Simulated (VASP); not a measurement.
# GaSb: phonons at the zone centre

GaSb, F-43m (no. 216), 2 atoms in the cell. PBEsol, zone-centre phonons; PAW potentials Sb, Ga_d (PBE set).

Geometry: relaxed with this functional.

## Input

INCAR:
```
SYSTEM = GaSb
PREC     = Accurate       ! precision mode
ENCUT    = 510            ! plane-wave cutoff, eV
EDIFF    = 1E-7           ! SCF threshold, eV
ISMEAR   = 0              ! smearing method
SIGMA    = 0.02           ! smearing width, eV
LREAL    = .FALSE.        ! projectors in reciprocal space
LASPH    = .TRUE.         ! aspherical terms in the spheres
ALGO     = Normal         ! electronic algorithm
NELM     = 120            ! most SCF steps
LWAVE    = .FALSE.        ! write WAVECAR
LCHARG   = .FALSE.        ! write CHGCAR
GGA      = PS             ! functional
IBRION   = 6              ! ionic algorithm
NFREE    = 2            
POTIM    = 0.015          ! step
NSW      = 1              ! ionic steps
ISIF     = 2              ! what is computed and relaxed
KPAR     = 2             
```

KPOINTS:
```
Automatic mesh
0
Gamma
  8 8 8
  0 0 0
```

POSCAR:
```
GaSb
1.0
    0.0000000000      3.0576534737      3.0576534737
    3.0576534737      0.0000000000      3.0576534737
    3.0576534737      3.0576534737      0.0000000000
Sb Ga
1 1
Direct
    0.7500000000      0.7500000000      0.7500000000
    0.0000000000      0.0000000000      0.0000000000
```

Commands:
```
cat potpaw_PBE.64/Sb/POTCAR potpaw_PBE.64/Ga_d/POTCAR > POTCAR
mpirun -np 2 vasp_std > vasp.out
```

## Result

- Highest optical mode (cm⁻¹): 212
- Lowest optical mode (cm⁻¹, negative if imaginary): 212

Optical modes at the zone centre:

| cm⁻¹ |
|---|
| 211.6 |
| 211.6 |
| 211.6 |

Limits: this mesh shows next to no band gap under this functional, though the smearing is one for insulators; the long-range field of polar modes isn't in these frequencies, so the longitudinal modes come out as transverse ones; the cell was relaxed beforehand at a higher cutoff and on a dense mesh; whether these settings would do for relaxing it wasn't tried.

VASP 6.6.1 took 28 s on 2 cores (Intel Xeon 6975P-C (Granite Rapids)), a shared host.
